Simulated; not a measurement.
Trial structure of Be₂Se₃, not yet relaxed:

```cif
data_structure
_symmetry_space_group_name_H-M 'P6/mmm'
_symmetry_Int_Tables_number 191
_cell_length_a 4.7351
_cell_length_b 4.7351
_cell_length_c 6.2185
_cell_angle_alpha 90.000
_cell_angle_beta 90.000
_cell_angle_gamma 120.000
_cell_volume 120.75
loop_
_atom_site_label
_atom_site_type_symbol
_atom_site_symmetry_multiplicity
_atom_site_Wyckoff_symbol
_atom_site_fract_x
_atom_site_fract_y
_atom_site_fract_z
_atom_site_occupancy
Be1 Be 2 d 0.33333 0.66667 0.50000 1
Se1 Se 3 f 0.50000 0.00000 0.00000 1
```

Method: DFT PBE, scalar-relativistic, plane waves, PAW. Plane waves to 420 eV, a k mesh through Γ of 6×6×4 on the computed 5-atom cell and Gaussian smearing (0.10 eV); no spin polarisation.

Energies over the elements count from the elements' standard structures at the same level, with no fitted energy shifts.

**Question.** Estimate its pressure, forces and energy as it stands.

**Answer.** The pressure is 12.3 GPa (the mean over three directions, positive in compression), the largest force is 0.00 eV/Å (symmetry fixes the atoms), and the energy is +1.43 eV/atom against the elements. The shortest distance is 2.37 Å.

**Question.** Is it a good guess?

**Answer.** A poor one: relaxing gains about 1.3 eV/atom (the start's value is from the coarse mesh, so the gain is rough) in 37 ionic steps and ends at +0.15 eV/atom on the finer mesh. The symmetry stays P6/mmm (No. 191). The volume per atom shrinks by 2.4 %, from 24.1 to 23.6 Å³. The shortest distance goes from 2.37 Å (Se–Se) to 2.45 Å (Be–Se). The ratio c/a of the conventional cell changes by a factor of 0.32. Conventional cell: a = 6.889 Å, c = 2.868 Å. Around Be lie 6 Se at 2.45 Å and 2 Be at 2.87 Å; Se has 4 Be at 2.45 Å and 2 Se at 2.87 Å.

The last run used a 6×6×12 mesh (in the run's order of axes) for its 5-atom cell and Gaussian smearing of 0.10 eV. The reference form of Se is held partly by dispersion forces, which this level lacks. The relaxation can't lower the symmetry of the start, and the grade says only how near the guess is to its own end. A structure relaxed within its symmetry needn't be a true minimum. Another cell of Be2Se3 relaxed alike, in P-62m, lies 0.42 eV/atom lower, so this cell isn't the stable form at this level.

Wall-clock times with 5 atoms in the input, where recorded: PBE single point, 8.7 s; PBE cell relaxation (4 runs), 25 s to 3.7 min each. They ran on one thread of AMD EPYC (Zen 3). Launch command: `dft run input.yaml --threads 1 --pin off --max-ram 2560MiB --backend cpu --events-out ev --progress --plain --runs-dir out`. This isn't a like-for-like benchmark. The hosts were shared, so the times are rough. The program was a development build.
